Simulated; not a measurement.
Space group P4/mbm (No. 127). a = 7.236 Å, b = 7.236 Å, c = 5.288 Å, α = 90.00°, β = 90.00°, γ = 90.00°
| atom | site | symmetry | x | y | z |
| --- | --- | --- | --- | --- | --- |
| Y | 2a | 4/m.. | 0.5000 | 0.5000 | 0.0000 |
| Cl | 4g | m.2m | 0.8176 | 0.3176 | 0.0000 |
| Cl | 2b | 4/m.. | 0.5000 | 0.5000 | 0.5000 |

Equation of state of this YCl3 structure (not necessarily the ground state), with shape and atoms relaxed at each volume where symmetry leaves them free. These are results of DFT PBE, scalar-relativistic, plane waves, PAW, not measurements.

Plane waves to 420 eV, a k mesh through Γ of 4×4×4 on the computed 8-atom cell and Gaussian smearing (0.02 eV); no spin polarisation.

```
V (Å³/atom)  E − E(largest V) (meV/atom)  P (GPa)  gap on mesh (eV)
     30.452                        33.14     4.47              4.05
     31.490                         9.49     2.91              4.05
     32.528                        -5.25     1.73              4.04
     33.566                       -12.91     0.73              4.02
     34.604                       -15.08    -0.01              4.00
     35.642                       -13.22    -0.56              3.98
     36.680                        -8.61    -0.88              3.96
     38.064                         0.00    -1.13              3.93
```

Problem. Fit a third-order Birch–Murnaghan equation, E = E0 + (9V0B0/16)·[(x − 1)³B0' + (x − 1)²(6 − 4x)] with x = (V0/V)^(2/3), to E(V).

Solution. V0 = 34.61 Å³/atom, B0 = 20 GPa, B0' = 9.7. B0' is unusual or poorly fixed by this range.

The slope of the tabulated pressures gives B = 21 GPa at V0, so the fit is only rough here.

The cell was found from a structure generator's guess, not taken from experiment.

Run time: one of the runs behind this, the PBE cell relaxation (8 atoms in its input), took 99 s (wall time) on one thread of Intel Xeon at 2.7 GHz, with a peak memory of 0.57 GiB. Launch command: `dft run input.yaml --threads 1 --pin off --max-ram 2560MiB --backend cpu --events-out ev --progress --plain --runs-dir out`. The host was shared with other jobs. The program was a development build.
